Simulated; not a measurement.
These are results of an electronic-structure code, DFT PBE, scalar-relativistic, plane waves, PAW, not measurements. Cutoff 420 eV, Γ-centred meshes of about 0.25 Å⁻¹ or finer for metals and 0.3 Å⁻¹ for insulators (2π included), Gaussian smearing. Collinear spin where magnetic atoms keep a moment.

Temperature and zero-point effects are left out.

Two forms of Cd2CuO3 were relaxed alike.

A. (ferromagnetic moments up to 0.6 μB)

```
CELL_PARAMETERS angstrom
-1.65837 1.65837 6.77672
1.65837 -1.65837 6.77672
1.65837 1.65837 -6.77672
ATOMIC_POSITIONS crystal
Cd 0.33604 0.33604 0.00000
Cd 0.66396 0.66396 0.00000
Cu 0.00000 0.00000 0.00000
O 0.15435 0.15435 0.00000
O 0.84565 0.84565 0.00000
O 0.50000 0.50000 0.00000
```

B. (ferromagnetic moments up to 0.6 μB)

```
CELL_PARAMETERS angstrom
3.26221 0.00000 0.00000
-1.63111 2.82516 0.00000
0.00000 0.00000 7.95214
ATOMIC_POSITIONS crystal
Cd 0.66667 0.33333 0.67880
Cd 0.33333 0.66667 0.32120
Cu 0.00000 0.00000 0.00000
O 0.66667 0.33333 0.13998
O 0.33333 0.66667 0.86002
O 0.00000 0.00000 0.50000
```

Question: Which is lower in energy, and by how much?

Answer: They are level within the accuracy (6 meV/atom apart, with B the lower in these runs). A has Cd and Cu ordered on rock salt sites, space group I4/mmm (No. 139), 12.4 Å³/atom and no gap on its mesh; B has Cd and Cu ordered on rock salt sites, space group P-3m1 (No. 164), 12.2 Å³/atom and no gap. Counting O atoms around Cd and Cu (those within 1.25 times the shortest such distance or 1.15 times the sum of covalent radii; a plus sign parts nearer from farther groups), A has Cd 6, Cu 2+4 and B has Cd 6, Cu 6. Both come from trial cells of a structure search, whose lowest cell (Cm, 13.0 Å³/atom) lies 52 meV/atom below the lower of the two.

For metals, differences of a few meV/atom aren't resolved. No Hubbard U is applied to the open shell of Cu. The magnetic state reached may not be the lowest. In such compounds a missing gap is often an artefact of a semilocal functional without U, since the open shell pins the Fermi level. Cells relaxed within their symmetry can be saddle points. Some candidate types were left out of the draw beforehand, so a known form may be missing.

Time and hardware: 3 of the runs behind this (PBE cell relaxation; inputs of 6 atoms) needed 89 s to 9.4 min of wall time each, on 1 to 4 threads of Intel Xeon Platinum 8375C (Ice Lake). Launch command of the longest: `dft run input.yaml --threads 1 --pin off --max-ram 2560MiB --backend cpu --events-out ev --progress --plain --runs-dir out`. The hosts were shared with other jobs. The program was a development build.
